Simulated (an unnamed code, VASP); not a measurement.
# Cross-check of Si6H2S between VASP and the unnamed code

One calculation is typed for both programs; each brings its own data sets. How far apart do they land? The cell is taken from a series of runs on this material, whose earlier steps may have relaxed, scaled, displaced or heated it; both programs get it as it stands.

Method: plane waves, with VASP 6.6.1 beside it; PBE, in the unnamed code.

## (1) Set-up

The cell holds 36 atoms: 8 H, 4 S and 24 Si. Its edges and angles: a = 7.679 Å, b = 7.679 Å, c = 24.924 Å, α = 90.0°, β = 90.0°, γ = 60.0°. It derives from Si. As first built, before any earlier steps moved the atoms or strained the cell (in the runner's words): kind terminated face; group SH; share_of_top_atoms 1; rest H; oxygen_in_back_bonds 0; lower_face H. Vacuum lies along c.

## (2) the unnamed code: single point, PBE

The unnamed code runs on its PAW soft_1 files.

A single point takes one fixed geometry, so differences don't come from the geometry; what else differs is listed under the comparison.

input.yaml

```yaml
crystal:
  lattice:
    - [7.6791796437, 0.0, 0.0]
    - [3.8395898218, 6.6503646517, 0.0]
    - [0.0, 0.0, 24.9237769138]
  atoms:
    - { symbol: H, position: [0.087891526, 0.0844562739, 0.720057038] }
    - { symbol: H, position: [0.587891526, 0.0844562739, 0.720057038] }
    - { symbol: H, position: [0.087891526, 0.5844562739, 0.720057038] }
    - { symbol: H, position: [0.587891526, 0.5844562739, 0.720057038] }
    - { symbol: S, position: [-0.0138043808, -0.0157622219, 0.7110861009] }
    - { symbol: S, position: [0.4861956192, -0.0157622219, 0.7110861009] }
    - { symbol: S, position: [-0.0138043808, 0.4842377781, 0.7110861009] }
    - { symbol: S, position: [0.4861956192, 0.4842377781, 0.7110861009] }
    - { symbol: Si, position: [-0.0023977148, -0.0026881246, 0.6242917347] }
    - { symbol: Si, position: [0.4976022852, -0.0026881246, 0.6242917347] }
    - { symbol: Si, position: [-0.0023977148, 0.4973118754, 0.6242917347] }
    - { symbol: Si, position: [0.4976022852, 0.4973118754, 0.6242917347] }
    - { symbol: Si, position: [0.8310365193, 0.3308191515, 0.5925931021] }
    - { symbol: Si, position: [0.3310365193, 0.3308191515, 0.5925931021] }
    - { symbol: Si, position: [0.8310365193, 0.8308191515, 0.5925931021] }
    - { symbol: Si, position: [0.3310365193, 0.8308191515, 0.5925931021] }
    - { symbol: Si, position: [0.8336865147, 0.3331420619, 0.4976654121] }
    - { symbol: Si, position: [0.3336865147, 0.3331420619, 0.4976654121] }
    - { symbol: Si, position: [0.8336865147, 0.8331420619, 0.4976654121] }
    - { symbol: Si, position: [0.3336865147, 0.8331420619, 0.4976654121] }
    - { symbol: Si, position: [0.1670061702, 0.1665038437, 0.4656059694] }
    - { symbol: Si, position: [0.6670061702, 0.1665038437, 0.4656059694] }
    - { symbol: Si, position: [0.1670061702, 0.6665038437, 0.4656059694] }
    - { symbol: Si, position: [0.6670061702, 0.6665038437, 0.4656059694] }
    - { symbol: Si, position: [0.166666667, 0.166666667, 0.370880907] }
    - { symbol: Si, position: [0.666666667, 0.166666667, 0.370880907] }
    - { symbol: Si, position: [0.166666667, 0.666666667, 0.370880907] }
    - { symbol: Si, position: [0.666666667, 0.666666667, 0.370880907] }
    - { symbol: Si, position: [0.0, 0.0, 0.339434911] }
    - { symbol: Si, position: [0.5, 0.0, 0.339434911] }
    - { symbol: Si, position: [0.0, 0.5, 0.339434911] }
    - { symbol: Si, position: [0.5, 0.5, 0.339434911] }
    - { symbol: H, position: [0.0, 0.0, 0.280856309] }
    - { symbol: H, position: [0.5, 0.0, 0.280856309] }
    - { symbol: H, position: [0.0, 0.5, 0.280856309] }
    - { symbol: H, position: [0.5, 0.5, 0.280856309] }
kpoints:
  mp_grid: { grid: [3, 3, 1] }
scf:
  occupations: { method: fermi_dirac, width: 0.02 }
  n_extra_bands: 37
hamiltonian:
  xc: pbe
  pseudopotentials: { kind: paw, paw: { folder: soft_1 } }
output:
  forces: true
  write_potential: true
  volumetric_format: []
  dos:
    projected:
      site_lists:
        adsorbate: [4, 0, 5, 1, 6, 2, 7, 3]
        layer_1: [8, 9, 10, 11]
        layer_2: [12, 13, 14, 15]
        layer_3: [16, 17, 18, 19]
        middle: [20, 21, 22, 23]
        other_layers: [24, 25, 26, 27, 28, 29, 30, 31, 32, 33, 34, 35]
    de: 0.05
    e_range: [-30, 12]
    method: { smearing: { sigma: 0.12, scheme: gaussian } }
  eigenstates:
    kpoints:
      - [0.33333333, -0.33333333, 0.0]
      - [0.25, -0.375, 0.0]
      - [0.16666667, -0.41666667, 0.0]
      - [0.08333333, -0.45833333, 0.0]
      - [0.0, 0.5, 0.0]
      - [-0.08333333, 0.45833333, 0.0]
      - [-0.16666667, 0.41666667, 0.0]
      - [-0.25, 0.375, 0.0]
      - [-0.33333333, 0.33333333, 0.0]
      - [-0.41666667, 0.29166667, 0.0]
      - [0.5, 0.25, 0.0]
      - [0.41666667, 0.20833333, 0.0]
      - [0.33333333, 0.16666667, 0.0]
      - [0.25, 0.125, 0.0]
      - [0.16666667, 0.08333333, 0.0]
      - [0.08333333, 0.04166667, 0.0]
      - [0.0, 0.0, 0.0]
      - [0.07142857, 0.0, 0.0]
      - [0.14285714, 0.0, 0.0]
      - [0.21428571, 0.0, 0.0]
      - [0.28571429, 0.0, 0.0]
      - [0.35714286, 0.0, 0.0]
      - [0.42857143, 0.0, 0.0]
      - [0.5, 0.0, 0.0]
      - [-0.42857143, 0.0, 0.0]
      - [-0.35714286, 0.0, 0.0]
      - [-0.28571429, 0.0, 0.0]
      - [-0.21428571, 0.0, 0.0]
      - [-0.14285714, 0.0, 0.0]
      - [-0.07142857, 0.0, 0.0]
      - [0.04166667, 0.08333333, 0.0]
      - [0.08333333, 0.16666667, 0.0]
      - [0.125, 0.25, 0.0]
      - [0.16666667, 0.33333333, 0.0]
      - [0.20833333, 0.41666667, 0.0]
      - [0.25, 0.5, 0.0]
      - [0.29166667, -0.41666667, 0.0]
    e_range: [-8.0, 6.0]
    unfold:
      supercell_matrix: [[2, 0, 0], [0, 2, 0], [0, 0, 1]]
      layers:
        axis: 3
        edges: [0.120367, 0.393365, 0.393465, 0.60834, 0.60844, 0.880543]
efield:
  axis: 3
  dipole_correction: true
```

The run is started by

```console
dft run input.yaml --threads 4 --pin off --max-ram 11264MiB --backend cpu --events-out ev --progress --plain --runs-dir out
```

Numbers of over 12 decimals in the logs are rounded to 6 here.

The program printed:

```text
scf.n_extra_bands = 37 over 64 filled bands (N_el = 128.0): the run solves 101 bands
Engine: dft, x86_64-unknown-linux-gnu
Pseudopotentials: kind: paw
Pseudopotential: H, paw, valence charge 1, recommended cutoff 420 eV (normal), soft_1/H.paw
Pseudopotential: S, paw, valence charge 6, recommended cutoff 420 eV (normal), soft_1/S.paw
Pseudopotential: Si, paw, valence charge 4, recommended cutoff 420 eV (normal), soft_1/Si.paw
Functional definition: PBE
  parameter kappa = 0.804
  parameter beta = 0.066725
  exchange = pbe_x(kappa = kappa, mu = beta*pi^2/3)
  correlation = pbe_c(beta = beta)
Crystal: 36 atoms, lattice volume = 1272.841 Å³
Basis set: ecut = 420 eV, 24809 PW (Γ), exchange–correlation on 108×108×360 points (8 copies of the dense FFT grid, shifted against one another)
Bands: 101, of which v1, the nominal top of the filled ones, is band 64 counted from 1 (63 counted from 0)
Symmetry: 4 space group operations
Space group: P1 (ITA 1), of the structure as read, at distance tolerance 1.1e-4 Å
k-points: 5 of 9 (time reversal used)
Non-local potential: H, projectors of the file, l = 0: 2, l = 1: 1
Non-local potential: S, projectors of the file, l = 0: 2, l = 1: 2, l = 2: 1
Non-local potential: Si, projectors of the file, l = 0: 2, l = 1: 2, l = 2: 1
PAW form: soft (Blöchl's): semilocal exchange-correlation on the pseudo side does not see the compensation charge
PAW one-centre angular grid: H, 110 points (default); XC on 64 Gauss nodes
PAW one-centre angular grid: S, 110 points (default); XC on 64 Gauss nodes
PAW one-centre angular grid: Si, 110 points (default); XC on 64 Gauss nodes
Initial density: superposition of atomic densities (neutral atoms: chi_scale 0, normalization atom)
Initial wavefunctions: pseudopotential atomic-orbital guess
Functional: x = pbe(κ = 0.804, μ = 0.219515), c = pbe(β = 0.066725)
SCF iter   1: F=—  HF=-19000.694071 eV  |F-HF|=—  |Δ(HF+E_count)|=         —  Δρ=3.79e-2  dr2=1.63e1  ethr=3.10e-3  p=0.000 e·Å  D=1.51e-7 V/Å  ΔV_dip=-0.00 eV  dr2_dipole=1.58e-2  V_vac-E_F(+/−)=6.14/6.14 eV  ⟨swp⟩=10.0  Hψ=3398  notcnv=0  defer=49
efield: sawtooth ramp at fractional position 0.9505 (placed from the atoms, in the widest stretch of the axis that holds none; the zero of the levels goes with the place), width 0.1000; the density the first Hamiltonian is built on has a dipole p = 0.000 e·Å; the dipole correction subtracts the counter field D = 1.51e-7 V/Å, which shifts the + side's vacuum level by -0.00 eV against the − side's; the planar-averaged density in the ramp window peaks in size at 1.8e-6 e/Å³
preconditioner: auto → Resta (q_TF=auto, 1.861 Å⁻¹)  ε∞=2.7  [insulator: Δε(μ)=1.112 eV  Ē_g=8.937 eV  σ=0.020 eV  W_gap=1.00  n_scr=134 (ndim 8)  ℏωp=11.8 eV  f_vac=0.444  D(μ)=0.00/eV (n_scr^D=0)  ε∞_Penn≈2.7  vacuum switching on, ρ_ref=5.8e-3 e/Å³]
SCF iter   2: F=—  HF=-18997.272485 eV  |F-HF|=—  |Δ(HF+E_count)|=    3.42e0  Δρ=1.92e-2  dr2=4.32e0  ethr=3.10e-3  p=0.069 e·Å  D=9.74e-3 V/Å  ΔV_dip=-0.24 eV  dr2_dipole=2.23e-2  V_vac-E_F(+/−)=5.29/5.54 eV  ⟨swp⟩=2.8  Hψ=835  notcnv=0  defer=144
SCF iter   3: F=—  HF=-18996.336928 eV  |F-HF|=—  |Δ(HF+E_count)|=   9.36e-1  Δρ=2.43e-3  dr2=6.63e-1  ethr=3.10e-3  p=-0.314 e·Å  D=-4.46e-2 V/Å  ΔV_dip=1.11 eV  dr2_dipole=2.88e-1  V_vac-E_F(+/−)=4.73/3.62 eV  ⟨swp⟩=3.2  Hψ=1132  notcnv=0  defer=145
SCF iter   4: F=—  HF=-18996.261283 eV  |F-HF|=—  |Δ(HF+E_count)|=   7.56e-2  Δρ=1.39e-3  dr2=9.20e-2  ethr=5.18e-4  p=-0.031 e·Å  D=-4.43e-3 V/Å  ΔV_dip=0.11 eV  dr2_dipole=5.23e-2  V_vac-E_F(+/−)=4.41/4.30 eV  ⟨swp⟩=3.4  Hψ=940  notcnv=0  defer=144
SCF iter   5: F=—  HF=-18996.261631 eV  |F-HF|=—  |Δ(HF+E_count)|=   3.48e-4  Δρ=6.61e-4  dr2=1.63e-2  ethr=7.19e-5  p=-0.128 e·Å  D=-1.82e-2 V/Å  ΔV_dip=0.45 eV  dr2_dipole=1.85e-4  V_vac-E_F(+/−)=4.55/4.09 eV  ⟨swp⟩=3.6  Hψ=675  notcnv=0  defer=144
SCF iter   6: F=—  HF=-18996.263434 eV  |F-HF|=—  |Δ(HF+E_count)|=   1.80e-3  Δρ=2.48e-4  dr2=1.52e-3  ethr=1.28e-5  p=-0.126 e·Å  D=-1.79e-2 V/Å  ΔV_dip=0.45 eV  dr2_dipole=2.91e-5  V_vac-E_F(+/−)=4.47/4.02 eV  ⟨swp⟩=2.8  Hψ=580  notcnv=0  defer=144
SCF iter   7: F=—  HF=-18996.264213 eV  |F-HF|=—  |Δ(HF+E_count)|=   7.79e-4  Δρ=8.10e-5  dr2=1.11e-4  ethr=1.19e-6  p=-0.131 e·Å  D=-1.86e-2 V/Å  ΔV_dip=0.46 eV  dr2_dipole=9.68e-7  V_vac-E_F(+/−)=4.47/4.01 eV  ⟨swp⟩=2.0  Hψ=702  notcnv=0  defer=144
SCF iter   8: F=—  HF=-18996.264357 eV  |F-HF|=—  |Δ(HF+E_count)|=   1.45e-4  Δρ=2.31e-5  dr2=9.74e-6  ethr=8.64e-8  p=-0.131 e·Å  D=-1.86e-2 V/Å  ΔV_dip=0.46 eV  dr2_dipole=3.21e-7  V_vac-E_F(+/−)=4.47/4.00 eV  ⟨swp⟩=2.0  Hψ=668  notcnv=0  defer=144
SCF iter   9: F=—  HF=-18996.264274 eV  |F-HF|=—  |Δ(HF+E_count)|=   8.31e-5  Δρ=6.53e-6  dr2=9.41e-7  ethr=7.61e-9  p=-0.131 e·Å  D=-1.87e-2 V/Å  ΔV_dip=0.46 eV  dr2_dipole=1.05e-8  V_vac-E_F(+/−)=4.47/4.00 eV  ⟨swp⟩=2.0  Hψ=725  notcnv=0  defer=144
[...]
SCF converged after 11 iterations
Free energy (F): -18996.264275 eV
Harris-Foulkes:  -18996.264275 eV  (|F-HF|=6.45e-9)
Internal energy: -18996.264275 eV  (E = F + TS)
E sigma→0 (E₀):  -18996.264275 eV
Fermi energy:    0.702805 eV
Dipole field:    D = -0.018647 V/Å  (p = -0.131167 e·Å, saw-weighted, corrected)
Work function:   Φ+ = 4.4676 eV   Φ− = 4.0028 eV
Levels:          The Fermi level and band energies are counted from a zero that moves with the ramp; work functions are not
--- Per-component energies (eV) ---
  E_band       = -663.956369
  E_kinetic    = 1503.659943
  E_local      = -33447.563277  (includes V_loc(G=0)·N_el)
  E_nonlocal   = 690.147839
  E_hartree    = 16117.239705
  E_xc         = -1777.479357
  E_vxc        = -1562.360517  (∫ρ·V_xc dr)
  E_paw        = -14717.532068  (= ΣΔE_a)
  E_vpaw       = -83.831741  (= ΣTr[D̂ρ^β])
  E_aug_tail   = -0.006910  (compensation charges beyond the density's cutoff)
  E_efield     = 0.001223  (sawtooth field / dipole correction)
  E_vefield    = 1.517001  (∫n·V_field dr)
  E_ewald      = 12635.268627
  E_smearing   = -0.000000  (= −TS)
  E_closure    = 0.000000  (closes the sum)
  Σ components = -18996.264275   (vs F -18996.264275, Δ=0.00e0)
--- Forces (eV/Å), atoms counted from 1 ---
  atom   1  H     -0.00093734     0.00168189     0.00062040
  atom   2  H     -0.00093734     0.00168189     0.00062040
  atom   3  H     -0.00093734     0.00168189     0.00062040
  atom   4  H     -0.00093734     0.00168189     0.00062040
  atom   5  S      0.00031679     0.00097971    -0.00173562
  atom   6  S      0.00031679     0.00097971    -0.00173562
  atom   7  S      0.00031679     0.00097971    -0.00173562
  atom   8  S      0.00031679     0.00097971    -0.00173562
  atom   9  Si    -0.00044078    -0.00129775    -0.00000278
  atom  10  Si    -0.00044078    -0.00129775    -0.00000278
  atom  11  Si    -0.00044078    -0.00129775    -0.00000278
  atom  12  Si    -0.00044078    -0.00129775    -0.00000278
  atom  13  Si     0.00115302    -0.00082893     0.00057727
  atom  14  Si     0.00115302    -0.00082893     0.00057727
  atom  15  Si     0.00115302    -0.00082893     0.00057727
  atom  16  Si     0.00115302    -0.00082893     0.00057727
  atom  17  Si    -0.00145907     0.00100565    -0.00038155
  atom  18  Si    -0.00145907     0.00100565    -0.00038155
  atom  19  Si    -0.00145907     0.00100565    -0.00038155
  atom  20  Si    -0.00145907     0.00100565    -0.00038155
  atom  21  Si     0.00029715     0.00009391    -0.00081482
  atom  22  Si     0.00029715     0.00009391    -0.00081482
  atom  23  Si     0.00029715     0.00009391    -0.00081482
  atom  24  Si     0.00029715     0.00009391    -0.00081482
[...]
atom  29  Si     0.00016027     0.00087427     0.84931955
  atom  30  Si     0.00016027     0.00087427     0.84931955
  atom  31  Si     0.00016027     0.00087427     0.84931955
  atom  32  Si     0.00016027     0.00087427     0.84931955
  atom  33  H      0.00027644    -0.00055801    -0.77251591
  atom  34  H      0.00027644    -0.00055801    -0.77251591
  atom  35  H      0.00027644    -0.00055801    -0.77251591
  atom  36  H      0.00027644    -0.00055801    -0.77251591
  max |Σ_I F_I| component: 2.96e-5 eV/Å
--- Band table (eV; the first three rows and the last of 5) ---
  k-point 0: bands = [... 60 lower, -0.4119, -0.2083, 0.0250, 0.2912, 1.1324, 1.1331, 1.1465, 1.6423, ... 33 higher]
  k-point 1: bands = [... 60 lower, -1.0107, -0.8667, -0.6546, -0.2680, 1.2834, 1.8413, 1.9780, 2.0287, ... 33 higher]
  k-point 2: bands = [... 60 lower, -1.0121, -0.8638, -0.6541, -0.2661, 1.2854, 1.8430, 1.9728, 2.0280, ... 33 higher]
  k-point 4: bands = [... 60 lower, -1.3599, -1.0940, -0.7524, -0.7513, 2.2031, 2.4595, 2.5446, 2.5490, ... 33 higher]
```

Wall time 7.2 min (4 threads of Intel Xeon at 2.50GHz (Skylake/Cascade Lake), shared host); peak memory 4.9 GiB.

(Continued in part 2 of 2.)

[Lines on the potential files, build, host, timing and source positions are cut from VASP's logs without a mark.]

[Logs are printed without paths, hosts, clocks, repeated set-up lines and the standing remarks that a program may print on its own settings, such as how far it seeks lower states.]

[Hosts, paths, dates, database ids (printed as entryN), source tags and the programs' standing remarks are cut or masked in the printed files.]

[VASP runs that did not converge can be left out without a line of their own.]
